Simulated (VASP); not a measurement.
# NaF in VASP: notebook

The runs below take NaF through work function, with PBE, HSE06.

Everything below comes from runs of VASP 6.6.1. Logs are shortened: lines on timing, memory, paths and dates and some standing lists are left out, and cuts for length are marked.

## Step 1: The slab as given

The cell holds a slab with vacuum, 12 atoms: a = 3.319 Å, b = 3.319 Å, c = 25.735 Å, α = 90.00°, β = 90.00°, γ = 90.00°.

The cell was built by a generator and needn't be a form met in nature.

## Step 2: Work function, PBE

File INCAR:

```
SYSTEM = NaF
PREC = Accurate ; ENCUT = 520
EDIFF = 1E-6 ; ISMEAR = 0
SIGMA = 0.03 ; LREAL = .False.
LASPH = .True. ; NELM = 100
ALGO = Normal ; ISIF = 2
LWAVE = .False. ; LCHARG = .True.
LDIPOL = .True. ; IDIPOL = 3
DIPOL = 0.5 0.5 0.500 ; GGA = PE
LVHAR = .True. ; LVACPOTAV = .True.
KPAR = 8
```

File KPOINTS:

```
Automatic mesh
0
Gamma
  8 8 1
  0 0 0
```

File POSCAR:

```
NaF                                     
1.0
    3.3190602400      0.0000000000      0.0000000000
    0.0000000000      3.3190602400      0.0000000000
    0.0000000000      0.0000000000     25.7346500000
  Na              F             
     6     6
Direct
     0.0000000000000000    0.0000000000000000    0.2724512925130756
     0.5000000000000000    0.5000000000000000    0.3630496917382812
     0.0000000000000000    0.0000000000000000    0.4543919067132710
     0.5000000000000000    0.5000000000000000    0.5456080932867291
     0.0000000000000000    0.0000000000000000    0.6369503082617187
     0.5000000000000000    0.5000000000000000    0.7275487074869245
     0.5000000000000000    0.5000000000000000    0.2714830209545543
     0.0000000000000000    0.0000000000000000    0.3632055289252945
     0.5000000000000000    0.5000000000000000    0.4544023327492872
     0.0000000000000000    0.0000000000000000    0.5455976672507128
     0.5000000000000000    0.5000000000000000    0.6367944710747055
     0.0000000000000000    0.0000000000000000    0.7285169790454457
```

Potentials or basis: VASP PAW PBE potentials, release 64 (Na_pv, F).

On the command line:

```bash
$ cat potpaw_PBE.64/Na_pv/POTCAR potpaw_PBE.64/F/POTCAR > POTCAR
$ mpirun -np 8 vasp_std > vasp.out
```

OUTCAR:

```text
SYSTEM = NaF
   PREC = Accurate
   ENCUT = 520
   EDIFF = 1E-6
   ISMEAR = 0
   LREAL = .False.
   LASPH = .True.
   NELM = 100
   ISIF = 2
   GGA = PE

 ion  position               nearest neighbor table
   1  0.000  0.000  0.272-   8 2.34   7 2.35   7 2.35   7 2.35   7 2.35
   2  0.500  0.500  0.363-   8 2.35   8 2.35   8 2.35   8 2.35
   3  0.000  0.000  0.454-   8 2.35   9 2.35   9 2.35   9 2.35   9 2.35  10 2.35
   4  0.500  0.500  0.546-  11 2.35  10 2.35  10 2.35  10 2.35  10 2.35   9 2.35
   5  0.000  0.000  0.637-  11 2.35  11 2.35  11 2.35  11 2.35
   6  0.500  0.500  0.728-  11 2.34  12 2.35  12 2.35  12 2.35  12 2.35
   7  0.500  0.500  0.271-   1 2.35   1 2.35   1 2.35   1 2.35
   8  0.000  0.000  0.363-   1 2.34   3 2.35   2 2.35   2 2.35   2 2.35   2 2.35
   9  0.500  0.500  0.454-   3 2.35   3 2.35   3 2.35   3 2.35   4 2.35
  10  0.000  0.000  0.546-   4 2.35   4 2.35   4 2.35   4 2.35   3 2.35
  11  0.500  0.500  0.637-   6 2.34   4 2.35   5 2.35   5 2.35   5 2.35   5 2.35
  12  0.000  0.000  0.729-   6 2.35   6 2.35   6 2.35   6 2.35

  LATTYP: Found a simple tetragonal cell.
 ALAT       =     3.3190602400
 C/A-ratio  =     7.7535953370

  Lattice vectors:

 A1 = (   3.3190602400,   0.0000000000,   0.0000000000)
 A2 = (   0.0000000000,   3.3190602400,   0.0000000000)
 A3 = (   0.0000000000,   0.0000000000,  25.7346500000)

Analysis of symmetry for initial positions (statically):
=====================================================================
 Subroutine PRICEL returns:
 Original cell was already a primitive cell.

 Routine SETGRP: Setting up the symmetry group for a
 simple tetragonal supercell.

 Subroutine GETGRP returns: Found 16 space group operations
 (whereof  8 operations were pure point group operations)
 out of a pool of 16 trial point group operations.

The static configuration has the point symmetry C_4v.
 The point group associated with its full space group is D_4h.

Analysis of symmetry for dynamics (positions and initial velocities):
=====================================================================
 Subroutine PRICEL returns:
 Original cell was already a primitive cell.

 Routine SETGRP: Setting up the symmetry group for a
 simple tetragonal supercell.

 Subroutine GETGRP returns: Found 16 space group operations
 (whereof  8 operations were pure point group operations)
 out of a pool of 16 trial point group operations.

The dynamic configuration has the point symmetry C_4v.
 The point group associated with its full space group is D_4h.

 Subroutine INISYM returns: Found 16 space group operations
 (whereof  8 operations are pure point group operations),
 and found     1 'primitive' translations

----------------------------------------------------------------------------------------

                                     Primitive cell

  volume of cell :     283.4970

  direct lattice vectors                    reciprocal lattice vectors
     3.319060240  0.000000000  0.000000000     0.301290103  0.000000000  0.000000000
     0.000000000  3.319060240  0.000000000     0.000000000  0.301290103  0.000000000
     0.000000000  0.000000000 25.734650000     0.000000000  0.000000000  0.038858115

  length of vectors
     3.319060240  3.319060240 25.734650000     0.301290103  0.301290103  0.038858115

  position of ions in fractional coordinates (direct lattice)
     0.000000000  0.000000000  0.272451293
     0.500000000  0.500000000  0.363049692
     0.000000000  0.000000000  0.454391907
     0.500000000  0.500000000  0.545608093
     0.000000000  0.000000000  0.636950308
     0.500000000  0.500000000  0.727548707
     0.500000000  0.500000000  0.271483021
     0.000000000  0.000000000  0.363205529
     0.500000000  0.500000000  0.454402333
     0.000000000  0.000000000  0.545597667
     0.500000000  0.500000000  0.636794471
     0.000000000  0.000000000  0.728516979

  ion indices of the primitive-cell ions
   primitive index   ion index
                 1           1
                 2           2
                 3           3
                 4           4
                 5           5
                 6           6
                 7           7
                 8           8
                 9           9
                10          10
                11          11
                12          12

----------------------------------------------------------------------------------------

 KPOINTS: Automatic mesh

Automatic generation of k-mesh.
 Grid dimensions read from file:
 generate k-points for:    8    8    1

 Generating k-lattice:

  Cartesian coordinates                     Fractional coordinates (reciprocal lattice)
     0.037661263  0.000000000  0.000000000     0.125000000  0.000000000  0.000000000
     0.000000000  0.037661263  0.000000000     0.000000000  0.125000000  0.000000000
     0.000000000  0.000000000  0.038858115     0.000000000  0.000000000  1.000000000

  Length of vectors
     0.037661263  0.037661263  0.038858115

  Shift w.r.t. Gamma in fractional coordinates (k-lattice)
     0.000000000  0.000000000  0.000000000

 Subroutine IBZKPT returns following result:
 ===========================================

 Found     15 irreducible k-points:

 Following reciprocal coordinates:
            Coordinates               Weight
  0.000000  0.000000  0.000000      1.000000
  0.125000  0.000000  0.000000      4.000000
  0.250000  0.000000  0.000000      4.000000
  0.375000  0.000000  0.000000      4.000000
  0.500000  0.000000  0.000000      2.000000
  0.125000  0.125000  0.000000      4.000000
  0.250000  0.125000  0.000000      8.000000
  0.375000  0.125000  0.000000      8.000000
  0.500000  0.125000  0.000000      4.000000
  0.250000  0.250000  0.000000      4.000000
  0.375000  0.250000  0.000000      8.000000
  0.500000  0.250000  0.000000      4.000000
  0.375000  0.375000  0.000000      4.000000
  0.500000  0.375000  0.000000      4.000000
  0.500000  0.500000  0.000000      1.000000
   k-points           NKPTS =     15   k-points in BZ     NKDIM =     15   number of bands    NBANDS=     50
   number of dos      NEDOS =    301   number of ions     NIONS =     12
   total plane-waves  NPLWV = 150528
   dimension x,y,z NGX =    28 NGY =   28 NGZ =  192
   dimension x,y,z NGXF=    56 NGYF=   56 NGZF=  384
   ions per type =               6   6
   NGX,Y,Z   is equivalent  to a cutoff of  14.02, 14.02, 12.40 a.u.
   NGXF,Y,Z  is equivalent  to a cutoff of  28.05, 28.05, 24.81 a.u.
 SYSTEM =  NaF
   PREC   = accura    normal or accurate (medium, high low for compatibility)
   ISTART =      0    job   : 0-new  1-cont  2-samecut
   ICHARG =      2    charge: 1-file 2-atom 10-const
   ISPIN  =      1    spin polarized calculation?
   LNONCOLLINEAR =      F non collinear calculations
   LSORBIT =      F    spin-orbit coupling
   LASPH  =      T    aspherical Exc in radial PAW
   ENCUT  =  520.0 eV  38.22 Ry    6.18 a.u.   6.17  6.17 47.85*2*pi/ulx,y,z
   NELM   =    100;   NELMIN=  2; NELMDL= -5     # of ELM steps
   EDIFF  = 0.1E-05   stopping-criterion for ELM
   LREAL  =      F    real-space projection
   EDIFFG = 0.1E-04   stopping-criterion for IOM
   NSW    =      0    number of steps for IOM
   IBRION =     -1    ionic relax: 0-MD 1-quasi-New 2-CG
   NFREE  =      0    steps in history (QN), initial steepest desc. (CG)
   ISIF   =      2    stress and relaxation
   ISYM   =      2    0-nonsym 1-usesym 2-fastsym
   POTIM  = 0.5000    time-step for ionic-motion
   TEBEG  =    0.0;   TEEND  =   0.0 temperature during run
   PSTRESS=    0.0 pullay stress
   NELECT =      84.0000    total number of electrons
   NUPDOWN=      -1.0000    fix difference up-down
   EMIN   =  10.00;   EMAX   =-10.00  energy-range for DOS
   EFERMI =   0.00;   METHOD = LEGACY
   ISMEAR =     0;   SIGMA  =   0.03  broadening in eV -4-tet -1-fermi 0-gaus
   EFERMI_NEDOS =   21; number of points for ismear=-14 and -15
   IALGO  =     38    algorithm
   IMIX   =      4    mixing-type and parameters
     AMIX     =   0.40;   BMIX     =  1.00
     AMIX_MAG =   1.60;   BMIX_MAG =  1.00
  volume/ion in A,a.u.               =      23.62       159.43
  Fermi-wavevector in a.u.,A,eV,Ry     =   1.091403  2.062452 16.206718  1.191160
  Thomas-Fermi vector in A             =   2.227647
   LORBIT       =      0    0 simple, 1 ext, 2 COOP (PROOUT), +10 PAW based schemes
   GGA     = PE    functional components
   LHFCALC =     F    Hartree Fock is set to
   AEXX    =    0.0000 exact exchange contribution
   IVDW    =     0    specifies the selected vdW correction
   LEPSILON=     F    determine dielectric tensor
   LRPA    =     F    only Hartree local field effects (RPA)
 non-spin polarized calculation
 Gauss-broadening in eV      SIGMA  =   0.03
  energy-cutoff  :      520.00
  volume of cell :      283.50
 maximum number of plane-waves:      7704
 NGX is ok and might be reduce to    28
   NGX = 13   NGY = 13   NGZ = 95

 dipolmoment           0.000000      0.000000     -0.000000 electrons x Angstroem

 number of electron      84.0000067 magnetization

 dipolmoment           0.000000      0.000000      0.000000 electrons x Angstroem

 Free energy of the ion-electron system (eV)
  ---------------------------------------------------
  ext. energy  EPLUGINS =         0.00000000
  ---------------------------------------------------
  free energy    TOTEN  =       -51.04272968 eV

  energy without entropy =      -51.04272968  energy(sigma->0) =      -51.04272968

 E-fermi :  -4.0562     XC(G=0):  -5.3091

 val. band max:       -4.2745873251   @ k =   0.0000   0.0000   0.0000
 cond. band min:       1.3900171186   @ k =   0.0000   0.0000   0.0000
 fundamental gap:      5.6646044436
 Fermi energy:        -4.0562094471

 k-point     1 :       0.0000    0.0000    0.0000
  band No.  band energies     occupation
      1     -23.9081      2.00000
      2     -23.9081      2.00000
      3     -23.7367      2.00000
      4     -23.7243      2.00000
      5     -23.6939      2.00000
      6     -23.6939      2.00000
[... 42 lines left out ...]
     49       4.1725      0.00000
     50       5.7322      0.00000

 k-point     2 :       0.1250    0.0000    0.0000
  band No.  band energies     occupation
      1     -23.9322      2.00000
      2     -23.9310      2.00000
      3     -23.8148      2.00000
      4     -23.8119      2.00000
      5     -23.7555      2.00000
      6     -23.7502      2.00000
[... 42 lines left out ...]
     49       4.3928      0.00000
     50       5.9139      0.00000

 k-point     3 :       0.2500    0.0000    0.0000
  band No.  band energies     occupation
      1     -24.0040      2.00000
      2     -24.0015      2.00000
      3     -23.9512      2.00000
      4     -23.9476      2.00000
      5     -23.8851      2.00000
      6     -23.8621      2.00000
[... 625 lines left out ...]
     49       7.8919      0.00000
     50       7.8920      0.00000

 k-point    15 :       0.5000    0.5000    0.0000
  band No.  band energies     occupation
      1     -23.8690      2.00000
      2     -23.8690      2.00000
      3     -23.7537      2.00000
      4     -23.7537      2.00000
      5     -23.7537      2.00000
      6     -23.7537      2.00000
[... 42 lines left out ...]
     49       8.5264      0.00000
     50       8.5459      0.00000

------------------------ aborting loop because EDIFF is reached ----------------------------------------

  FORCE on cell =-STRESS in cart. coord.  units (eV):
  Direction    XX          YY          ZZ          XY          YZ          ZX
  --------------------------------------------------------------------------------------
  -------------------------------------------------------------------------------------
  Total       -1.0835336     -1.0835336     -0.0625304      0.0000000      0.0000000      0.0000000
  in kB       -6.1235664     -6.1235664     -0.3533894      0.0000000      0.0000000      0.0000000
  external PRESSURE =      -4.2001741 kB  Pullay stress =       0.0000000 kB

 VOLUME and BASIS-vectors are now :
 -----------------------------------------------------------------------------
  energy-cutoff  :      520.00
  volume of cell :      283.50
      direct lattice vectors                 reciprocal lattice vectors
     3.319060240  0.000000000  0.000000000     0.301290103  0.000000000  0.000000000
     0.000000000  3.319060240  0.000000000     0.000000000  0.301290103  0.000000000
     0.000000000  0.000000000 25.734650000     0.000000000  0.000000000  0.038858115

 POSITION                                       TOTAL-FORCE (eV/Angst)
 -----------------------------------------------------------------------------------
      0.00000      0.00000      7.01144         0.000000     -0.000000     -0.005601
      1.65953      1.65953      9.34296         0.000000      0.000000     -0.003923
      0.00000      0.00000     11.69362         0.000000      0.000000      0.002419
      1.65953      1.65953     14.04103         0.000000     -0.000000     -0.002419
      0.00000      0.00000     16.39169         0.000000     -0.000000      0.003923
      1.65953      1.65953     18.72321         0.000000      0.000000      0.005601
      1.65953      1.65953      6.98652        -0.000000      0.000000     -0.004035
      0.00000      0.00000      9.34697         0.000000      0.000000     -0.005396
      1.65953      1.65953     11.69388         0.000000     -0.000000     -0.005738
      0.00000      0.00000     14.04077         0.000000      0.000000      0.005738
      1.65953      1.65953     16.38768         0.000000     -0.000000      0.005396
      0.00000      0.00000     18.74813         0.000000     -0.000000      0.004035
 -----------------------------------------------------------------------------------
    total drift:                                0.000000      0.000000      0.000000

  FREE ENERGIE OF THE ION-ELECTRON SYSTEM (eV)
  ---------------------------------------------------
  free  energy   TOTEN  =       -51.0427296822 eV

  energy  without entropy=      -51.0427296822  energy(sigma->0) =      -51.04272968

 vacuum level on the upper side and lower side of the slab         2.520         2.520
```

Wall time 50 s (8 MPI ranks of Intel Xeon 6975P-C (Granite Rapids), shared host); peak memory 0.48 GiB.

Results:

- Free energy: -51.0427 eV
- Largest force: 0.006 eV/Å
- Band gap on the k mesh: 5.66 eV, direct
- Ionisation potential of the upper face: 6.79 eV

Forces in eV/Å, atoms in the order of the input:
```
Na   0.000  0.000 -0.006
Na   0.000  0.000 -0.004
Na   0.000  0.000  0.002
Na   0.000  0.000 -0.002
Na   0.000  0.000  0.004
Na   0.000  0.000  0.006
F    0.000  0.000 -0.004
F    0.000  0.000 -0.005
F    0.000  0.000 -0.006
F    0.000  0.000  0.006
F    0.000  0.000  0.005
F    0.000  0.000  0.004
```

(Continued in part 2 of 3.)
